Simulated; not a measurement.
This CdHg3Te4 structure is the end of a relaxation. The cell was found from a structure generator's guess, not taken from experiment.

These are results of an electronic-structure code, DFT PBE, scalar-relativistic, plane waves, PAW, not measurements. Cutoff 420 eV, Γ-centred mesh, Gaussian smearing, no spin polarisation.

```
CELL_PARAMETERS angstrom
4.69268 0.00000 0.00000
-2.34634 4.06398 0.00000
0.00000 0.00000 15.39595
ATOMIC_POSITIONS crystal
Cd 0.33333 0.66667 0.49980
Hg 0.33333 0.66667 0.99992
Hg 0.66667 0.33333 0.25061
Hg 0.66667 0.33333 0.74969
Te 0.33333 0.66667 0.18760
Te 0.33333 0.66667 0.68686
Te 0.66667 0.33333 0.43837
Te 0.66667 0.33333 0.93716
```

The zero of energy is the elements' standard structures at the same level; no fitted shifts are applied. The references include crystalline Hg.

Question: Find its symmetry and describe it.

Answer: P3m1 (No. 156), with Cd and Hg ordered on wurtzite sites. Conventional cell: a = 4.693 Å, c = 15.396 Å. Cd has 4 Te at 2.87–2.88 Å; Hg on its first site has 4 Te at 2.88–2.89 Å; Hg on its second site is surrounded by 4 Te at 2.88–2.89 Å; around Te on its first site lie 4 Hg at 2.88–2.89 Å; 4 more sites not described.

Question: How far does it lie from the elements in energy?

Answer: −0.24 eV/atom. A negative formation energy is needed for stability but isn't enough: competing phases decide.

Question: Is it a metal?

Answer: There is no gap on the 12×12×4 mesh, but valence and conduction bands meet within 0.015 eV, so at this level it has a zero gap rather than a metal's Fermi surface.

The last run used a 12×12×4 mesh (in the run's order of axes) for its 8-atom cell and Gaussian smearing of 0.10 eV. Spin–orbit coupling, which can matter for Hg and Te, is left out. The reference form of Te is held partly by dispersion forces, which this level lacks. A later test with randomly moved atoms came back to the same energy, though modes that don't fit the test's cell weren't probed.

Wall time of the runs with 8 atoms in the input, where recorded: PBE single point, 1.9 s; PBE cell relaxation, 42 s. They ran on 4 threads of AMD EPYC 9R45 (Zen 5). Launch command: `dft run input.yaml --threads 4 --pin off --max-ram 8192MiB --backend cpu --events-out ev --progress --plain --runs-dir out`. This isn't a like-for-like benchmark. The hosts were shared with other jobs. The program was a development build.
